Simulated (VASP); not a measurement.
# MgS in VASP: work function with PBE

Aim: the work function of MgS with PBE.

Program: VASP 6.6.1. These are calculated values, not measurements. Logs are shortened: lines on timing, memory, paths and dates and some standing lists are left out, and cuts for length are marked.

### Step 1. The structure

The cell holds a slab with vacuum, 8 atoms: a = 3.694 Å, b = 3.694 Å, c = 21.835 Å, α = 90.00°, β = 90.00°, γ = 90.00°.

The cell was built by a generator and needn't be a form met in nature.

### Step 2. Work function, PBE

The input, INCAR:

```
SYSTEM = MgS
ALGO = Normal
DIPOL = 0.5 0.5 0.500
EDIFF = 1E-6
ENCUT = 700
GGA = PE
IDIPOL = 3
ISIF = 2
ISMEAR = 0
KPAR = 2
LASPH = .True.
LCHARG = .True.
LDIPOL = .True.
LREAL = .False.
LVACPOTAV = .True.
LVHAR = .True.
LWAVE = .False.
NELM = 60
PREC = Accurate
SIGMA = 0.03
```

The input, KPOINTS:

```
k-points
0
Gamma
  7 7 1
  0 0 0
```

The input, POSCAR:

```
MgS                                     
1.0
    3.6935015700      0.0000000000      0.0000000000
    0.0000000000      3.6935015700      0.0000000000
    0.0000000000      0.0000000000     21.8351000000
  Mg              S             
     4     4
Direct
     0.0000000000000000    0.0000000000000000    0.3266383426551971
     0.5000000000000000    0.5000000000000000    0.4364113172820278
     0.0000000000000000    0.0000000000000000    0.5635886827179722
     0.5000000000000000    0.5000000000000000    0.6733616573448029
     0.5000000000000000    0.5000000000000000    0.3164931126537509
     0.0000000000000000    0.0000000000000000    0.4418395436569448
     0.5000000000000000    0.5000000000000000    0.5581604563430552
     0.0000000000000000    0.0000000000000000    0.6835068873462492
```

Potentials or basis: VASP PAW PBE potentials, release 64 (Mg, S).

Command:

```console
$ cat potpaw_PBE.64/Mg/POTCAR potpaw_PBE.64/S/POTCAR > POTCAR
$ mpirun -np 2 vasp_std > vasp.out
```

OUTCAR:

```text
SYSTEM = MgS
   EDIFF = 1E-6
   ENCUT = 700
   GGA = PE
   ISIF = 2
   ISMEAR = 0
   LASPH = .True.
   LREAL = .False.
   NELM = 60
   PREC = Accurate

 ion  position               nearest neighbor table
   1  0.000  0.000  0.327-   6 2.52   5 2.62   5 2.62   5 2.62   5 2.62   2 3.54   2 3.54   2 3.54
                             2 3.54
   2  0.500  0.500  0.436-   6 2.61   6 2.61   6 2.61   6 2.61   5 2.62   7 2.66   1 3.54   1 3.54
                             1 3.54   1 3.54
   3  0.000  0.000  0.564-   7 2.61   7 2.61   7 2.61   7 2.61   8 2.62   6 2.66   4 3.54   4 3.54
                             4 3.54   4 3.54
   4  0.500  0.500  0.673-   7 2.52   8 2.62   8 2.62   8 2.62   8 2.62   3 3.54   3 3.54   3 3.54
                             3 3.54
   5  0.500  0.500  0.316-   2 2.62   1 2.62   1 2.62   1 2.62   1 2.62
   6  0.000  0.000  0.442-   1 2.52   2 2.61   2 2.61   2 2.61   2 2.61   3 2.66
   7  0.500  0.500  0.558-   4 2.52   3 2.61   3 2.61   3 2.61   3 2.61   2 2.66
   8  0.000  0.000  0.684-   3 2.62   4 2.62   4 2.62   4 2.62   4 2.62

  LATTYP: Found a simple tetragonal cell.
 ALAT       =     3.6935015700
 C/A-ratio  =     5.9117613967

  Lattice vectors:

 A1 = (   3.6935015700,   0.0000000000,   0.0000000000)
 A2 = (   0.0000000000,   3.6935015700,   0.0000000000)
 A3 = (   0.0000000000,   0.0000000000,  21.8351000000)

Analysis of symmetry for initial positions (statically):
=====================================================================
 Subroutine PRICEL returns:
 Original cell was already a primitive cell.

 Routine SETGRP: Setting up the symmetry group for a
 simple tetragonal supercell.

 Subroutine GETGRP returns: Found 16 space group operations
 (whereof  8 operations were pure point group operations)
 out of a pool of 16 trial point group operations.

The static configuration has the point symmetry C_4v.
 The point group associated with its full space group is D_4h.

Analysis of symmetry for dynamics (positions and initial velocities):
=====================================================================
 Subroutine PRICEL returns:
 Original cell was already a primitive cell.

 Routine SETGRP: Setting up the symmetry group for a
 simple tetragonal supercell.

 Subroutine GETGRP returns: Found 16 space group operations
 (whereof  8 operations were pure point group operations)
 out of a pool of 16 trial point group operations.

The dynamic configuration has the point symmetry C_4v.
 The point group associated with its full space group is D_4h.

 Subroutine INISYM returns: Found 16 space group operations
 (whereof  8 operations are pure point group operations),
 and found     1 'primitive' translations

----------------------------------------------------------------------------------------

                                     Primitive cell

  volume of cell :     297.8734

  direct lattice vectors                    reciprocal lattice vectors
     3.693501570  0.000000000  0.000000000     0.270745790  0.000000000  0.000000000
     0.000000000  3.693501570  0.000000000     0.000000000  0.270745790  0.000000000
     0.000000000  0.000000000 21.835100000     0.000000000  0.000000000  0.045797821

  length of vectors
     3.693501570  3.693501570 21.835100000     0.270745790  0.270745790  0.045797821

  position of ions in fractional coordinates (direct lattice)
     0.000000000  0.000000000  0.326638343
     0.500000000  0.500000000  0.436411317
     0.000000000  0.000000000  0.563588683
     0.500000000  0.500000000  0.673361657
     0.500000000  0.500000000  0.316493113
     0.000000000  0.000000000  0.441839544
     0.500000000  0.500000000  0.558160456
     0.000000000  0.000000000  0.683506887

  ion indices of the primitive-cell ions
   primitive index   ion index
                 1           1
                 2           2
                 3           3
                 4           4
                 5           5
                 6           6
                 7           7
                 8           8

----------------------------------------------------------------------------------------

 KPOINTS: k-points

Automatic generation of k-mesh.
 Grid dimensions read from file:
 generate k-points for:    7    7    1

 Generating k-lattice:

  Cartesian coordinates                     Fractional coordinates (reciprocal lattice)
     0.038677970  0.000000000  0.000000000     0.142857143  0.000000000  0.000000000
     0.000000000  0.038677970  0.000000000     0.000000000  0.142857143  0.000000000
     0.000000000  0.000000000  0.045797821     0.000000000  0.000000000  1.000000000

  Length of vectors
     0.038677970  0.038677970  0.045797821

  Shift w.r.t. Gamma in fractional coordinates (k-lattice)
     0.000000000  0.000000000  0.000000000

 Subroutine IBZKPT returns following result:
 ===========================================

 Found     10 irreducible k-points:

 Following reciprocal coordinates:
            Coordinates               Weight
  0.000000  0.000000  0.000000      1.000000
  0.142857  0.000000  0.000000      4.000000
  0.285714  0.000000  0.000000      4.000000
  0.428571  0.000000  0.000000      4.000000
  0.142857  0.142857  0.000000      4.000000
  0.285714  0.142857  0.000000      8.000000
  0.428571  0.142857  0.000000      8.000000
  0.285714  0.285714  0.000000      4.000000
  0.428571  0.285714  0.000000      8.000000
  0.428571  0.428571  0.000000      4.000000
   k-points           NKPTS =     10   k-points in BZ     NKDIM =     10   number of bands    NBANDS=     21
   number of dos      NEDOS =    301   number of ions     NIONS =      8
   total plane-waves  NPLWV = 196608
   dimension x,y,z NGX =    32 NGY =   32 NGZ =  192
   dimension x,y,z NGXF=    64 NGYF=   64 NGZF=  384
   ions per type =               4   4
   NGX,Y,Z   is equivalent  to a cutoff of  14.40, 14.40, 14.62 a.u.
   NGXF,Y,Z  is equivalent  to a cutoff of  28.81, 28.81, 29.24 a.u.
 SYSTEM =  MgS
   PREC   = accura    normal or accurate (medium, high low for compatibility)
   ISTART =      0    job   : 0-new  1-cont  2-samecut
   ICHARG =      2    charge: 1-file 2-atom 10-const
   ISPIN  =      1    spin polarized calculation?
   LNONCOLLINEAR =      F non collinear calculations
   LSORBIT =      F    spin-orbit coupling
   LASPH  =      T    aspherical Exc in radial PAW
   ENCUT  =  700.0 eV  51.45 Ry    7.17 a.u.   7.97  7.97 47.10*2*pi/ulx,y,z
   NELM   =     60;   NELMIN=  2; NELMDL= -5     # of ELM steps
   EDIFF  = 0.1E-05   stopping-criterion for ELM
   LREAL  =      F    real-space projection
   EDIFFG = 0.1E-04   stopping-criterion for IOM
   NSW    =      0    number of steps for IOM
   IBRION =     -1    ionic relax: 0-MD 1-quasi-New 2-CG
   NFREE  =      0    steps in history (QN), initial steepest desc. (CG)
   ISIF   =      2    stress and relaxation
   ISYM   =      2    0-nonsym 1-usesym 2-fastsym
   POTIM  = 0.5000    time-step for ionic-motion
   TEBEG  =    0.0;   TEEND  =   0.0 temperature during run
   PSTRESS=    0.0 pullay stress
   NELECT =      32.0000    total number of electrons
   NUPDOWN=      -1.0000    fix difference up-down
   EMIN   =  10.00;   EMAX   =-10.00  energy-range for DOS
   EFERMI =   0.00;   METHOD = LEGACY
   ISMEAR =     0;   SIGMA  =   0.03  broadening in eV -4-tet -1-fermi 0-gaus
   EFERMI_NEDOS =   21; number of points for ismear=-14 and -15
   IALGO  =     38    algorithm
   IMIX   =      4    mixing-type and parameters
     AMIX     =   0.40;   BMIX     =  1.00
     AMIX_MAG =   1.60;   BMIX_MAG =  1.00
  volume/ion in A,a.u.               =      37.23       251.27
  Fermi-wavevector in a.u.,A,eV,Ry     =   0.778241  1.470663  8.240497  0.605659
  Thomas-Fermi vector in A             =   1.881096
   LORBIT       =      0    0 simple, 1 ext, 2 COOP (PROOUT), +10 PAW based schemes
   GGA     = PE    functional components
   LHFCALC =     F    Hartree Fock is set to
   AEXX    =    0.0000 exact exchange contribution
   IVDW    =     0    specifies the selected vdW correction
   LEPSILON=     F    determine dielectric tensor
   LRPA    =     F    only Hartree local field effects (RPA)
 non-spin polarized calculation
 Gauss-broadening in eV      SIGMA  =   0.03
  energy-cutoff  :      700.00
  volume of cell :      297.87
 maximum number of plane-waves:     12598
 NGX is ok and might be reduce to    32
   NGX = 15   NGY = 15   NGZ = 95

 dipolmoment           0.000000      0.000000      0.000000 electrons x Angstroem

 number of electron      32.0000005 magnetization

 dipolmoment           0.000000      0.000000     -0.000000 electrons x Angstroem

 Free energy of the ion-electron system (eV)
  ---------------------------------------------------
  ext. energy  EPLUGINS =         0.00000000
  ---------------------------------------------------
  free energy    TOTEN  =       -33.33971346 eV

  energy without entropy =      -33.33971346  energy(sigma->0) =      -33.33971346

 E-fermi :  -1.0950     XC(G=0):  -5.2344

 val. band max:       -1.2353927487   @ k =   0.1429   0.0000   0.0000
 cond. band min:       1.8422627995   @ k =   0.4286   0.4286   0.0000
 fundamental gap:      3.0776555481
 Fermi energy:        -1.0950192489

 k-point     1 :       0.0000    0.0000    0.0000
  band No.  band energies     occupation
      1     -13.5216      2.00000
      2     -12.9781      2.00000
      3     -12.4456      2.00000
      4     -12.1506      2.00000
      5      -4.8626      2.00000
      6      -3.8091      2.00000
[... 13 lines left out ...]
     20       3.4018      0.00000
     21       3.5705      0.00000

 k-point     2 :       0.1429    0.0000    0.0000
  band No.  band energies     occupation
      1     -13.3999      2.00000
      2     -12.8768      2.00000
      3     -12.3697      2.00000
      4     -12.1146      2.00000
      5      -4.7901      2.00000
      6      -4.0710      2.00000
[... 184 lines left out ...]
 k-point    10 :       0.4286    0.4286    0.0000
  band No.  band energies     occupation
      1     -12.1588      2.00000
      2     -12.0985      2.00000
      3     -11.7015      2.00000
      4     -11.6987      2.00000
      5      -4.9309      2.00000
      6      -4.9160      2.00000
[... 13 lines left out ...]
     20       3.0775      0.00000
     21       3.9156      0.00000

------------------------ aborting loop because EDIFF is reached ----------------------------------------

  FORCE on cell =-STRESS in cart. coord.  units (eV):
  Direction    XX          YY          ZZ          XY          YZ          ZX
  --------------------------------------------------------------------------------------
  -------------------------------------------------------------------------------------
  Total       -2.7470044     -2.7470044     -0.1517919      0.0000000     -0.0000000      0.0000000
  in kB      -14.7753636    -14.7753636     -0.8164461      0.0000000     -0.0000000      0.0000000
  external PRESSURE =     -10.1223911 kB  Pullay stress =       0.0000000 kB

 VOLUME and BASIS-vectors are now :
 -----------------------------------------------------------------------------
  energy-cutoff  :      700.00
  volume of cell :      297.87
      direct lattice vectors                 reciprocal lattice vectors
     3.693501570  0.000000000  0.000000000     0.270745790  0.000000000  0.000000000
     0.000000000  3.693501570  0.000000000     0.000000000  0.270745790  0.000000000
     0.000000000  0.000000000 21.835100000     0.000000000  0.000000000  0.045797821

 POSITION                                       TOTAL-FORCE (eV/Angst)
 -----------------------------------------------------------------------------------
      0.00000      0.00000      7.13218        -0.000000      0.000000      0.009940
      1.84675      1.84675      9.52908        -0.000000     -0.000000      0.008999
      0.00000      0.00000     12.30602        -0.000000      0.000000     -0.008999
      1.84675      1.84675     14.70292         0.000000      0.000000     -0.009940
      1.84675      1.84675      6.91066        -0.000000      0.000000      0.007842
      0.00000      0.00000      9.64761        -0.000000      0.000000     -0.006468
      1.84675      1.84675     12.18749        -0.000000     -0.000000      0.006468
      0.00000      0.00000     14.92444        -0.000000     -0.000000     -0.007842
 -----------------------------------------------------------------------------------
    total drift:                                0.000000     -0.000000      0.000000

  FREE ENERGIE OF THE ION-ELECTRON SYSTEM (eV)
  ---------------------------------------------------
  free  energy   TOTEN  =       -33.3397134643 eV

  energy  without entropy=      -33.3397134643  energy(sigma->0) =      -33.33971346

 vacuum level on the upper side and lower side of the slab         4.364         4.364
```

Run time: 2 min. Hardware: 2 MPI ranks of Intel Xeon Platinum 8488C (Sapphire Rapids), shared host; peak memory 0.49 GiB.

Results:

| Quantity | Value |
| --- | --- |
| Free energy | -33.3397 eV |
| Largest force | 0.010 eV/Å |
| Band gap on the k mesh | 3.08 eV, indirect (least direct gap 3.21 eV) |
| Ionisation potential of the upper face | 5.60 eV |

Forces on the atoms (eV/Å):
```
Mg   0.000  0.000  0.010
Mg   0.000  0.000  0.009
Mg   0.000  0.000 -0.009
Mg   0.000  0.000 -0.010
S    0.000  0.000  0.008
S    0.000  0.000 -0.006
S    0.000  0.000  0.006
S    0.000  0.000 -0.008
```

Levels at points of the mesh, in eV from the valence-band top:
```tsv
k point	band 13	band 14	band 15	band 16	band 17	band 18	band 19	band 20
(0.00, 0.00, 0.00)	-0.35	-0.35	0.00	0.00	3.21	3.26	3.92	4.64
```
